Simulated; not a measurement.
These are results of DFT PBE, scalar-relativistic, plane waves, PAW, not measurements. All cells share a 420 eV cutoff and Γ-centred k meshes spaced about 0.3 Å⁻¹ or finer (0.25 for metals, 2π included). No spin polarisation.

Relaxed structures of Rb3Sc2N3, with energies over the first row. Coordination counts N atoms around Rb and Sc (those within 1.25 times the shortest such distance or 1.15 times the sum of covalent radii, 1.27 where that leaves under three; a plus sign parts nearer from farther groups; the shortest distance is added where it exceeds 1.18 times the sum of covalent radii; a slash parts the counts of unlike sites).

```tsv
#	form	sites	V (Å³/atom)	coordination	ΔE (meV/atom)
1	P-3m1	Rb 2d, 1b; Sc 2d; N 3f	39.4	Rb 3/6, Sc 3	0
2	R-3m	Rb 9e; Sc 6c; N 9d	25.4	Rb 4, Sc 3	52
3	P-62m	Rb 3g; Sc 2c; N 3f	25.2	Rb 2+4, Sc 3	57
4	R-3m	Rb 3b, 6c; Sc 6c; N 9e	30.0	Rb 6 from 3.6 Å/6 from 3.7 Å, Sc 3	60
```

A further structure, relaxed alike:

```
CELL_PARAMETERS angstrom
4.27519 0.00000 0.00000
-0.00123 4.27499 0.00000
-0.21548 -0.07370 14.63551
ATOMIC_POSITIONS crystal
Rb 0.00284 0.50043 0.29088
Rb 0.99716 0.49957 0.70912
Rb 0.50000 0.00000 0.00000
Sc 0.00000 0.00000 0.50000
Sc 0.50000 0.50000 0.50000
N 0.50305 0.00103 0.55394
N 0.49695 0.99897 0.44606
N 0.00000 0.50000 0.50000
```

Problem. Where does it fall in the ranking, and at what energy?

Solution. It is the lowest, 303 meV/atom below row 1, with space group P-1 (No. 2) and 33.4 Å³/atom. Counting N atoms around Rb and Sc, this cell has Rb 2 from 6.5 Å/1+4, Sc 6 and row 1 has Rb 3/6, Sc 3. This cell holds N–N pairs (shortest 1.58 Å); in row 1 the shortest N–N distance is 3.28 Å. Rb on a site of symmetry 1 is surrounded by 1 N at 3.06 Å, 4 Sc at 3.70–3.77 Å and 4 N at 3.74–3.82 Å; Rb on a site of symmetry -1 is surrounded by 4 Rb at 4.27–4.28 Å; Sc on its first site has 2 N at 2.14 Å, 4 N at 2.28 Å, 4 Sc at 3.02 Å and 4 Rb at 3.72–3.74 Å; N on a site of symmetry 1 has 1 N at 1.58 Å and 4 Sc at 2.28 Å; 2 more sites not described.

The k mesh leaves some 4 meV/atom of noise in the energy of each metallic cell. A magnetic state wasn't ruled out in cells without spin, among them P-3m1. Trial moments fell under 0.15 μB along the way in R-3m; another start might hold them. The further cell has imaginary phonons (to 118i cm⁻¹), so it is a saddle point at this level. Other cells relaxed within their symmetry can be saddle points. Some candidate types were left out of the draw beforehand, so a known form may be missing.

Wall times, where recorded: PBE single point (6 runs, 8 atoms), 30 to 42 s each on one thread; PBE cell relaxation (5 runs, 8 atoms), 80 s to 6.3 min each on one thread; PBE phonon run, 15 min on 3 threads. They ran on Arm Neoverse N1. Launch command of the longest: `dft run input.yaml --threads 3 --pin off --max-ram 7680MiB --backend cpu --events-out ev --progress --plain --runs-dir out`. The times give a sense of scale, and aren't a controlled comparison. The hosts were shared with other jobs. The program was a development build.
